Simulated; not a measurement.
Theory: DFT PBE, scalar-relativistic, plane waves, PAW. All cells share a 420 eV cutoff and Γ-centred k meshes spaced about 0.3 Å⁻¹ or finer (0.25 for metals, 2π included). No spin polarisation in the final relaxations.

Temperature and zero-point effects are left out. All come from trial cells, and lower structures may exist.

Question: Which of these relaxed structures of Ni₂Te₂O is the lowest in energy?
A.

```xyz
5
Lattice="3.9353 0.0000 0.0000 0.0000 3.9353 0.0000 0.0000 0.0000 6.8538" Properties=species:S:1:pos:R:3 pbc="T T T"
Ni    0.0000    1.9677    0.0000
Ni    1.9677    0.0000    0.0000
Te    0.0000    0.0000    5.0877
Te    0.0000    0.0000    1.7661
O     1.9677    1.9677    0.0000
```

B.

```xyz
5
Lattice="-1.9474 1.9474 5.8370 1.9474 -1.9474 5.8370 1.9474 1.9474 -5.8370" Properties=species:S:1:pos:R:3 pbc="T T T"
Ni    0.0000    1.9474    0.0000
Ni    1.9474    0.0000    0.0000
Te    0.0000    0.0000    9.8296
Te    0.0000    0.0000    1.8443
O     0.0000    0.0000    5.8370
```

C.

```xyz
5
Lattice="3.4136 0.0000 0.0000 -1.7068 2.9562 0.0000 0.0000 0.0000 9.0561" Properties=species:S:1:pos:R:3 pbc="T T T"
Ni    1.7068    0.9854    7.9641
Ni    0.0000    1.9708    1.0920
Te    0.0000    1.9708    6.4298
Te    1.7068    0.9854    2.6263
O     0.0000    0.0000    0.0000
```

Answer: B. It has space group I4/mmm (No. 139); the next, A, with space group P4/mmm (No. 123), lies 26 meV/atom higher. Counting O or Te atoms around Ni (for each partner element, those within 1.25 times its shortest distance or 1.15 times the sum of covalent radii, where it is the nearest in units of that sum or under 1.3), the lowest and the next both have Ni 6.

Weakly bound directions are ill-defined at this level, which has no dispersion term (P-3m1), and this can change margins and order among such cells. Spin–orbit coupling, which can matter for Te, is left out. No Hubbard U is applied to the 3d shell of Ni. The I4/mmm cell has imaginary phonons, to 80i cm⁻¹ on its k mesh, which in a cell without a gap can be an artefact. Without a clear test, and held by symmetry: P4/mmm and P-3m1.

Some types were kept out of the candidates beforehand, so the set may lack a known form.

Time and hardware: 6 of the runs behind this (PBE cell relaxation; inputs of 5 atoms) took 25 s to 3.8 min of wall time each (median 84 s), on one thread of Intel Xeon Platinum 8259CL (Skylake/Cascade Lake). Launch command: `dft run input.yaml --threads 1 --pin off --max-ram 2560MiB --backend cpu --events-out ev --progress --plain --runs-dir out`. The hosts were shared, so the times are rough. The program was a development build.
